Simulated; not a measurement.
Computed with an electronic-structure code (plane waves, PAW, 600 eV cutoff): PBEsol, scalar-relativistic, collinear spin, 8×8×10 k-mesh, Gaussian smearing of 0.05 eV; PAW files: the program's generated set soft_2.

A compound XNiO2 has these computed properties.

```
Space group                                           : P4/mmm (No. 123)
Conventional cell                                     : a = 3.947 Å, b = 3.947 Å, c = 3.517 Å, α = 90.00°, β = 90.00°, γ = 90.00°
Volume                                                : 13.70 Å³/atom
Band gap                                              : zero (metallic)
Density of states at the Fermi level                  : 0.30 states/(eV·atom)
Magnetic state                                        : ferromagnetic (the only order tried)
Site spin moments                                     : Ni 0.26 μB
Spin moment of the cell                               : 0.29 μB
f electrons (orthogonalised atomic orbitals)          : X 0.68
Formation energy from the elements (0 K, uncorrected) : -2.17 eV/atom
```

Sites: X on 1d, Ni on 1a, O on 2f.

Task: Which element is X?
A. Fr
B. Ra
C. Ac
D. Th

Result: C. X is Ac, so the compound is AcNiO2.

The start was a prototype's sites filled with these elements, not a measured cell.

Spin–orbit coupling, which matters for such heavy elements, is left out. The run wasn't fully tested for a lower electronic state. So small a moment in a metal hangs on mesh and smearing, and semilocal functionals can overstate it, so the real crystal may have none. Site moments are of spin, integrated over atomic spheres. No antiparallel order was tried, and in such compounds it can hold moments and open a gap where a parallel start collapses.

Time and hardware: a run of the calculation behind this (4 atoms in its input, 2 SCF iterations) took 19 s on 4 threads (processor not recorded). The program was a development build.
